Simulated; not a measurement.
Level of theory: DFT PBE, scalar-relativistic, plane waves, PAW, and for the lanthanide a 4f-in-core norm-conserving potential. All cells share a 690 eV cutoff and Γ-centred k meshes spaced at most about 0.3 Å⁻¹ (about 0.25 or finer for metals, 2π included). No spin polarisation.

Temperature and zero-point effects are left out.

Problem. Order these relaxed structures of LiTbH4 by energy, lowest first, with the energy over the lowest of them.
1.

```
Li Tb H
1.0
     3.43250    0.00000    0.00000
     0.00025    3.43844    0.00000
     0.02069    0.13419   10.21324
Li Tb H
2 2 8
Direct
  0.51708 0.94603 0.96803
  0.49520 0.96460 0.46766
  0.00207 0.41085 0.19830
  0.99682 0.41567 0.69907
  0.00356 0.37383 0.40799
  0.98542 0.38981 0.90882
  0.00475 0.91505 0.08201
  0.99697 0.91882 0.58280
  0.50163 0.90817 0.26021
  0.49647 0.91294 0.76093
  0.50197 0.41865 0.08184
  0.49805 0.42559 0.58234
```

2.

```
Li Tb H
1.0
     3.06866    0.00000    0.00000
     0.00000    3.06866    0.00000
     0.00000    0.00000    6.20001
Li Tb H
1 1 4
Direct
  0.50000 0.50000 0.50000
  0.00000 0.00000 0.00000
  0.00000 0.00000 0.64711
  0.50000 0.50000 0.16039
  0.50000 0.50000 0.83961
  0.00000 0.00000 0.35290
```

3.

```
Li Tb H
1.0
     0.00000    2.97299    2.97299
     2.97299    0.00000    2.97299
     2.97299    2.97299    0.00000
Li Tb H
1 1 4
Direct
  0.75000 0.75000 0.75000
  0.00000 0.00000 0.00000
  0.37356 0.37356 0.37356
  0.87933 0.37356 0.37356
  0.37356 0.37356 0.87933
  0.37356 0.87933 0.37356
```

Solution. 1 (0 meV/atom), 2 (350 meV/atom), 3 (659 meV/atom). Forms: cell 1 P1; cell 2 P4/mmm; cell 3 F-43m. Counting H atoms around Li and Tb (those within 1.25 times the shortest such distance or 1.15 times the sum of covalent radii, 1.27 where that leaves under three; a plus sign parts nearer from farther groups; the shortest distance is added where it exceeds 1.18 times the sum of covalent radii): cell 1 has Li 7, Tb 5+4; cell 2 has Li 2+8, Tb 2+8; cell 3 has Li 12 from 2.5 Å, Tb 12. Origin: cell 1, invented, then shaken at random and relaxed again; cell 2 and cell 3, invented.

With hydrogen, zero-point motion can shift such differences by 10 meV/atom or more. Cells relaxed within their symmetry can be saddle points. Some types were kept out of the candidates beforehand, so the set may lack a known form.

The lanthanide is trivalent by construction, without f bands, f moments or other valences.
